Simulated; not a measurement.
Theory: DFT PBE, scalar-relativistic, plane waves, PAW. All cells share a 420 eV cutoff and Γ-centred k meshes spaced at most about 0.3 Å⁻¹ (about 0.25 or finer for metals, 2π included). No spin polarisation in the final relaxations.

These are static total energies at zero pressure. All come from trial cells, and lower structures may exist.

Question: Which of these relaxed structures of Cu5Sn is the lowest in energy?
A.

```
CELL_PARAMETERS angstrom
2.86014 0.00000 0.00000
-1.43007 2.47696 0.00000
0.00000 0.00000 12.43682
ATOMIC_POSITIONS crystal
Cu 0.33333 0.66667 0.80939
Cu 0.33333 0.66667 0.19061
Cu 0.33333 0.66667 0.50000
Cu 0.66667 0.33333 0.34494
Cu 0.66667 0.33333 0.65506
Sn 0.66667 0.33333 0.00000
```

B.

```
CELL_PARAMETERS angstrom
3.10470 0.00000 0.00000
0.00000 3.10470 0.00000
0.00000 0.00000 8.78607
ATOMIC_POSITIONS crystal
Cu 0.00000 0.00000 0.20790
Cu 0.50000 0.50000 0.35188
Cu 0.00000 0.00000 0.50000
Cu 0.50000 0.50000 0.64812
Cu 0.00000 0.00000 0.79210
Sn 0.50000 0.50000 0.00000
```

Answer: B. It has space group P4/mmm (No. 123); the next, A, with Cu and Sn ordered on hcp sites, space group P-6m2 (No. 187), lies 179 meV/atom higher. Counting all near atoms (those within 1.25 times the shortest distance at each site; a plus sign parts nearer from farther groups; a slash parts the counts of unlike sites), the lowest has Cu 5+8/10+4/9+5, Sn 14 and the next has Cu 3+9/6+6, Sn 12. Even the lowest lies +0.09 eV/atom against the elements.

Cells relaxed within their symmetry can be saddle points. Some candidate types were left out of the draw beforehand, so a known form may be missing.

Timing: of two of the runs behind this (PBE cell relaxation; inputs of 6 atoms), the shorter took 7.7 min of wall time and the longer 9.9 min, on one thread of Intel Xeon at 2.5 GHz (Skylake/Cascade Lake). Launch command: `dft run input.yaml --threads 1 --pin off --max-ram 2560MiB --backend cpu --events-out ev --progress --plain --runs-dir out`. The hosts were shared, and the program was a development build.
